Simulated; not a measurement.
**How much do the gradients of CoH2Cl2O depend on the method?**

Cell: a measured structure from the Crystallography Open Database (COD), ions relaxed with PBE at fixed cell.

```yaml
crystal:
  lattice:
    - [8.82070, 0.00000, 0.00000]
    - [0.00000, 3.54350, 0.00000]
    - [0.00000, 0.00000, 11.29440]
  atoms:
    - { symbol: Co, position: [0.17822, 0.25000, 0.48405] }
    - { symbol: Co, position: [0.32178, 0.75000, 0.98405] }
    - { symbol: Co, position: [0.67822, 0.25000, 0.01595] }
    - { symbol: Co, position: [0.82178, 0.75000, 0.51595] }
    - { symbol: H, position: [0.31415, 0.25000, 0.27299] }
    - { symbol: H, position: [0.18585, 0.75000, 0.77299] }
    - { symbol: H, position: [0.81415, 0.25000, 0.22701] }
    - { symbol: H, position: [0.68585, 0.75000, 0.72701] }
    - { symbol: H, position: [0.44935, 0.25000, 0.36874] }
    - { symbol: H, position: [0.05065, 0.75000, 0.86874] }
    - { symbol: H, position: [0.94935, 0.25000, 0.13126] }
    - { symbol: H, position: [0.55065, 0.75000, 0.63126] }
    - { symbol: Cl, position: [0.30166, 0.75000, 0.59612] }
    - { symbol: Cl, position: [0.19834, 0.25000, 0.09612] }
    - { symbol: Cl, position: [0.80166, 0.75000, 0.90388] }
    - { symbol: Cl, position: [0.69834, 0.25000, 0.40388] }
    - { symbol: Cl, position: [0.96372, 0.25000, 0.62294] }
    - { symbol: Cl, position: [0.53628, 0.75000, 0.12294] }
    - { symbol: Cl, position: [0.46372, 0.25000, 0.87706] }
    - { symbol: Cl, position: [0.03628, 0.75000, 0.37706] }
    - { symbol: O, position: [0.33869, 0.25000, 0.35797] }
    - { symbol: O, position: [0.16131, 0.75000, 0.85797] }
    - { symbol: O, position: [0.83869, 0.25000, 0.14203] }
    - { symbol: O, position: [0.66131, 0.75000, 0.64203] }
```

Sites (sets of like atoms) are named by element and the number of their first atom in this list.

First run. Level of theory: DFT, PBE, plane waves and PAW, scalar-relativistic, collinear spin, 420 eV cutoff, Γ-centred 3×6×2 k-points, Fermi–Dirac smearing 0.02 eV. Start moments as typed (μB): 3 3 -3 -3 0 0 0 0 0 0 0 0 0 0 0 0 0 0 0 0 0 0 0 0 by atom.

```json
{"site": "Co", "atom": "1", "V_zz (10²¹ V/m²)": "-11.51", "η": "0.10", "m (μB)": "2.39"}
{"site": "H5", "atom": "5", "V_zz (10²¹ V/m²)": "3.57", "η": "0.14", "m (μB)": "0.00"}
{"site": "H9", "atom": "9", "V_zz (10²¹ V/m²)": "3.59", "η": "0.14", "m (μB)": "0.00"}
{"site": "Cl13", "atom": "13", "V_zz (10²¹ V/m²)": "-6.12", "η": "0.22", "m (μB)": "0.10"}
{"site": "Cl17", "atom": "17", "V_zz (10²¹ V/m²)": "-3.14", "η": "0.12", "m (μB)": "-0.05"}
{"site": "O", "atom": "21", "V_zz (10²¹ V/m²)": "-15.68", "η": "0.54", "m (μB)": "0.03"}
```

Second run. The same atoms and settings, except that a Hubbard term is added (U = 3.4 eV on Co d).

(1) What does the second run give?

Answers

(1) 

```tsv
site	atom	V_zz	η	change of V_zz	m (μB)
Co	1	-11.02	0.20	+0.49	2.50
H5	5	3.57	0.14	0.00	0.00
H9	9	3.59	0.14	0.00	0.00
Cl13	13	-5.79	0.20	+0.33	0.07
Cl17	17	-2.89	0.02	+0.25	-0.04
O	21	-16.02	0.55	-0.34	0.02
```

The largest change of V_zz is on Co, from -11.51 to -11.02. In per cent, |V_zz| changes by -4 on Co, 0 on H, -8 to -5 on Cl, +2 on O (all sites that start above 0.5). The absolute magnetisation of the cell goes from 11.6 to 11.8 μB.

With these PAW files V_zz is typically within 2 to 3 % of all-electron values, but misses above 10 % occur on Co. The lattice is static: at room temperature water may turn and average the couplings of its hydrogen. The magnetic order is the one that the run reached from its start moments, not necessarily the measured one.
For the first run: The program didn't check the stability of this electronic state in full, so a lower one may lie near.

Timing: of two timed runs behind this (inputs of 24 atoms), the shorter needed 76 s of wall time and the longer 2.2 min, on 4 threads of Intel Xeon 6975P-C (Granite Rapids). Launch command: `dft run input.yaml --threads 4 --pin off --max-ram 8192MiB --backend cpu --events-out ev --progress --plain --runs-dir out`. The hosts were shared, and the program was a development build.
